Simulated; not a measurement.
# Infrared modes and screening in In2O3 (β-Ga2O3 sites, C2/m)

Perturbation theory with PBEsol on the PBEsol cell, ground state and force constants on a 6×6×4 mesh. Spin-unpolarised throughout. Whether this structure exists isn't addressed.

The symmetry is C2/m (No. 12, monoclinic); a = 12.115 Å, b = 3.310 Å, c = 6.855 Å, β = 106.3° in the conventional setting, 13.19 Å³ an atom. Around In lie 6 O at 2.06–2.30 Å; around In lie 6 O at 2.07–2.51 Å; around O lie 3 In at 2.06–2.07 Å; around O lie 4 In at 2.12–2.24 Å; around O lie 5 In at 2.12–2.51 Å.

```
In O
1.0
     6.05110   -1.65517   -0.28012
     6.05110    1.65517   -0.28012
    -1.61922    0.00000    6.66124
In O
4 6
Direct
  0.35098 0.35098 0.67300
  0.64902 0.64902 0.32700
  0.86718 0.86718 0.17504
  0.13282 0.13282 0.82496
  0.52680 0.52680 0.79858
  0.47320 0.47320 0.20142
  0.84018 0.84018 0.46754
  0.15982 0.15982 0.53246
  0.20764 0.20764 0.14480
  0.79236 0.79236 0.85520
```

Optical modes without the longitudinal term:
```tsv
ω (cm⁻¹)	degeneracy	IR intensity, summed over the level ((D/Å)²/amu)
44	1	0.00
71	1	0.82
93	1	0.00
113	1	0.00
116	1	0.00
140	1	9.48
166	1	2.47
184	1	0.00
198	1	25.58
216	1	0.00
234	1	1.66
246	1	14.79
248	1	0.00
264	1	0.00
325	1	0.00
325	1	22.04
369	1	0.00
404	1	18.08
447	1	0.00
448	1	34.53
494	1	0.00
502	1	11.52
518	1	0.00
532	1	0.00
597	1	3.78
615	1	15.33
625	1	0.00
```

The zone-centre optical frequencies run from 44 to 625 cm⁻¹, none imaginary (the rest of the zone wasn't tested). With the long-range field the highest mode reaches 669 cm⁻¹. The program warns that the force constants, and all that is formed from them, aren't settled on this k mesh. Of the real levels 12 are infrared active, the strongest at 448 cm⁻¹.

ε∞: a tensor with principal values 5.17, 5.25, 5.36. With the ions relaxed, ε⁰ is a tensor with principal values 12.6, 18.6, 21.0. Born charges, averaged over directions: In +3.29 to +3.36, O -2.36 to -2.12 e. The program notes that the ground state's band table doesn't vouch for all the bands that the response reads.

For comparison, on the r2SCAN cell the mean ε∞ is 4.49 with r2SCAN (ground state on 6×6×4; least gap 1.56 eV).

Spin-orbit coupling is left out, which matters wherever the heavy atoms make up the band edges.

Cost: 7 timed runs behind this took 17 s to 5.9 min of wall time each (median 2.9 min), on 2 threads of AMD EPYC 7R13 (Zen 3), plus one NVIDIA H100 GPU for 2 of the runs. Of these: PBE band structure (10 atoms), 17 s on 2 threads; r2SCAN single point (10 atoms), 26 s on 2 threads; PBE relaxation (10 atoms), 2.8 min on 2 threads; PBEsol relaxation (10 atoms), 2.9 min on 2 threads; PBEsol phonon run, 3.1 min on one NVIDIA H100 GPU, with 2 threads; r2SCAN relaxation (10 atoms), 3.9 min on 2 threads. This isn't a like-for-like benchmark. The hosts were shared, and the program was a development build.
